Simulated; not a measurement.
## BaLaBr₄, a known structure type with other elements, at an estimated volume

```
CELL_PARAMETERS angstrom
-1.68391 0.10102 8.08288
6.77512 0.03557 0.05000
2.58169 6.88855 4.16099
ATOMIC_POSITIONS crystal
Ba 0.37560 0.60745 0.25635
Ba 0.61662 0.34771 0.73702
Br 0.32240 0.63484 0.87727
Br 0.76114 0.99638 0.88433
Br 0.64059 0.33186 0.14274
Br 0.22966 0.98729 0.12815
Br 0.95672 0.38530 0.35777
Br 0.68359 0.75032 0.34544
Br 0.03789 0.63775 0.65639
Br 0.31201 0.22634 0.63180
La 0.98012 0.74459 0.00774
La 0.01021 0.25215 0.00100
```

Method: r2SCAN, no spin polarisation; PAW, plane waves to 500 eV, 3×3×3 (shifted by 0, 0.5, 0 steps) mesh, fermi-dirac occupations (width 0.0214 eV), atoms fixed.

(1) Which element gives electrons and which takes them?

(2) Which atom feels the largest force, and which way?

(3) Is it stable against the elements?

(4) Is there a gap?

Origin: a known structure type with other elements, at an estimated volume, so it need not be a known compound. Caveats: the k mesh is coarse if the cell is a metal; atoms or cell far from equilibrium; f levels without a U or exact exchange are poorly placed.

## Answers

(1) Bader charges in e: Ba +1.52, La +1.46, Br -0.74. In the mean Ba gives up most and Br takes most.

(2) The largest is on Br3: 2.15 eV/Å, components (0.13, -0.96, 1.92). It makes 144° with the line to a nearest neighbour, La12 at 2.80 Å, pointing away from it.

(3) -2.17 eV an atom against the elements' usual phases (free molecules for gases, crystals otherwise, with no correction for O₂ or N₂), so it is bound against them; other compounds may still compete. Relaxing would lower it.

(4) It is a metal on this mesh, though the bands barely overlap, with about 1.9 states/eV a cell as the mean within 0.25 eV of the Fermi level, mostly La d (47 %) and La f (32 %).

The run behind this (12 atoms in its input) took 3.1 min (wall time) on one thread (processor not recorded). The program was a development build.
